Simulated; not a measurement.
input.yaml

```yaml
crystal:
  lattice:
    - [0.0, 3.6280344026, 3.6280344026]
    - [3.6280344026, 0.0, 3.6280344026]
    - [3.6280344026, 3.6280344026, 0.0]
  atoms:
    - { symbol: "Y", position: [0.125, 0.125, 0.125] }
    - { symbol: "Y", position: [0.875, 0.875, 0.875] }
hamiltonian:
  xc: rpbe
  pseudopotentials:
    kind: paw
    paw:
      "Y": "pseudopotentials/Y.paw"
basis:
  ecutwfc: 420
  fft_grid_basis: typed
kpoints:
  mp_grid: { grid: [8, 8, 8], shift: [0, 0, 0] }
magnetization:
  spin_polarized: false
scf:
  occupations: { method: fermi_dirac, width: 0.1 }
  lower_state_search: "off"
output:
  stress: true
```

Output

```
Engine: dft, aarch64-unknown-linux-gnu
Pseudopotentials: kind: paw
Pseudopotential: Y, paw, valence charge 11, recommended cutoff 420 eV (normal) 
Functional definition: RPBE
  parameter kappa = 0.804
  parameter beta = 0.06672455060314922
  exchange = rpbe_x(kappa = kappa, mu = beta*pi^2/3)
  correlation = pbe_c(beta = beta)
Crystal: 2 atoms, lattice volume = 95.509 Å³
Basis set: ecut = 420 eV, 1893 PW (Γ)
Bands: 15, of which v1, the nominal top of the filled ones, is band 11 counted from 1 (10 counted from 0)
Symmetry: 48 space group operations
Space group: Fd-3m (ITA 227), of the structure as read, at distance tolerance 4.6e-5 Å
k-points: 29 of 512
Non-local potential: Y, projectors of the file, l = 0: 3, l = 1: 2, l = 2: 2, l = 3: 1
PAW form: soft (Blöchl's): semilocal exchange-correlation on the pseudo side does not see the compensation charge
PAW frozen core: Y, regenerated for the run's functional, and the local potential with it (the file was generated under x = pbe(κ = 0.804, μ = 0.2195149727645171), c = pbe(β = 0.06672455060314922))
PAW one-centre angular grid: Y, 590 points (default); XC on 64 Gauss nodes
Initial density: superposition of atomic densities (neutral atoms: chi_scale 0, normalization atom), corrected by the library's trained network
Initial wavefunctions: pseudopotential atomic-orbital guess
Functional: x = rpbe, c = pbe(β = 0.06672455060314922)
SCF iter   1: F=—  HF=-7707.052758 eV  |F-HF|=—  |Δ(HF+E_count)|=         —  Δρ=3.56e-3  dr2=2.08e-2  ethr=1.77e-3  ⟨swp⟩=4.7  Hψ=4518  notcnv=0
automatic band count: the SCF goes on with 19 bands, as 15 were too few: the levels above may hold too much charge
SCF iter   2: F=—  HF=-7707.053133 eV  |F-HF|=—  |Δ(HF+E_count)|=   3.75e-4  Δρ=2.36e-3  dr2=1.07e-2  ethr=9.46e-5  ⟨swp⟩=1.0  Hψ=784  notcnv=0
SCF iter   3: F=—  HF=-7707.053546 eV  |F-HF|=—  |Δ(HF+E_count)|=   4.13e-4  Δρ=5.00e-4  dr2=6.74e-4  ethr=4.85e-5  ⟨swp⟩=2.0  Hψ=606  notcnv=0
SCF iter   4: F=—  HF=-7707.053566 eV  |F-HF|=—  |Δ(HF+E_count)|=   1.95e-5  Δρ=2.22e-4  dr2=4.56e-5  ethr=3.06e-6  ⟨swp⟩=2.0  Hψ=629  notcnv=0
SCF iter   5: F=—  HF=-7707.053630 eV  |F-HF|=—  |Δ(HF+E_count)|=   6.44e-5  Δρ=5.29e-5  dr2=2.65e-6  ethr=2.07e-7  ⟨swp⟩=2.0  Hψ=647  notcnv=0
SCF iter   6: F=-7707.053634 eV  HF=-7707.053633 eV  |F-HF|=3.07e-8  |Δ(HF+E_count)|=   3.34e-6  Δρ=3.93e-6  dr2=1.17e-8  ethr=4.55e-10  ⟨swp⟩=3.2  Hψ=2048  notcnv=0
SCF 1 converged in 6 iterations: F = -7707.053634 eV  dr2 = 1.17e-8
SCF converged after 6 iterations
Free energy (F): -7707.053634 eV
Harris-Foulkes:  -7707.053633 eV  (|F-HF|=3.07e-8)
Internal energy: -7706.884061 eV  (E = F + TS)
E sigma→0 (E₀):  -7706.968847 eV
Entropy (-TS):   -0.169572 eV (-84.786 meV/atom)
Fermi energy:    5.502322 eV
--- Per-component energies (eV) ---
  E_band       = -337.963715
  E_kinetic    = 607.974564
  E_local      = -1680.673810  (includes V_loc(G=0)·N_el)
  E_nonlocal   = 100.521890
  E_hartree    = 566.513186
  E_xc         = -343.936997
  E_vxc        = -393.444114  (∫ρ·V_xc dr)
  E_paw        = -5663.638959  (= ΣΔE_a)
  E_vpaw       = -105.368121  (= ΣTr[D̂ρ^β])
  E_aug_tail   = 0.000006  (compensation charges beyond the density's cutoff)
  E_ewald      = -1293.500115
  E_core_change = -0.143825  (= ΣΔE_core)
  E_smearing   = -0.169572  (= −TS)
  E_closure    = 0.000000  (closes the sum)
  Σ components = -7707.053634   (vs F -7707.053634, Δ=0.00e0)
--- Stress (GPa, compression-positive) ---
        0.330994       0.000000       0.000000
       -0.000000       0.330994      -0.000000
        0.000000      -0.000000       0.330994
  P = ⅓ Tr σ = 0.3310 GPa (3.310 kbar)
```

Timing: the RPBE equation of state behind this (2 atoms in its input) took 1.5 s of wall time on 2 threads of Arm Neoverse V1. The host was shared with other jobs. The program was a development build.
